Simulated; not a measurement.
Method: DFT PBE, scalar-relativistic, plane waves, PAW. Settings of the last relaxation (4-atom cell): 420 eV, 18×18×18 k points, Gaussian smearing of 0.10 eV, no spin polarisation.

Formation energies are uncorrected and count from the elements' standard states at the same level.

Task: Suggest a trial structure for a trigonal metal that holds Al and 1 more element, with a formation energy near −0.05 eV/atom and a density near 3.95 g/cm³, in a cell of 4 atoms.

Result: Al3Cu, space group R-3m (No. 166). Al on a site of symmetry 3m is surrounded by 3 Cu at 2.60 Å and 9 Al at 2.83–2.86 Å; around Al on a site of symmetry -3m lie 12 Al at 2.83–2.86 Å; Cu is surrounded by 6 Al at 2.60 Å and 6 Cu at 2.86 Å.

```cif
data_structure
_symmetry_space_group_name_H-M 'R-3m:H'
_symmetry_Int_Tables_number 166
_cell_length_a 2.8564
_cell_length_b 2.8564
_cell_length_c 25.8188
_cell_angle_alpha 90.000
_cell_angle_beta 90.000
_cell_angle_gamma 120.000
_cell_volume 182.43
loop_
_atom_site_label
_atom_site_type_symbol
_atom_site_symmetry_multiplicity
_atom_site_Wyckoff_symbol
_atom_site_fract_x
_atom_site_fract_y
_atom_site_fract_z
_atom_site_occupancy
Al1 Al 6 c 0.00000 0.00000 0.74445 1
Al2 Al 3 b 0.66667 0.33333 0.83333 1
Cu1 Cu 3 a 0.00000 0.00000 0.00000 1
```

* Volume per atom: 15.20 Å³
* Density: 3.95 g/cm³
* Formation energy: −0.05 eV/atom
* Gap on the 18×18×18 mesh of the 4-atom cell: 0 eV (a metal)

The structure comes from a generated guess, relaxed at this level; another structure or a mixture of phases may lie lower. Other answers may fit too; this one was computed.

A later test with randomly moved atoms came back to the same energy, though modes that don't fit the test's cell weren't probed.

Wall-clock times with 4 atoms in the input, where recorded: PBE single point, 1.4 s; PBE cell relaxation (2 runs), 7.7 to 96 s each. They ran on one thread of Intel Xeon Platinum 8488C (Sapphire Rapids). Launch command: `dft run input.yaml --threads 1 --pin off --max-ram 2560MiB --backend cpu --events-out ev --progress --plain --runs-dir out`. This isn't a like-for-like benchmark. The hosts were shared, so the times are rough. The program was a development build.
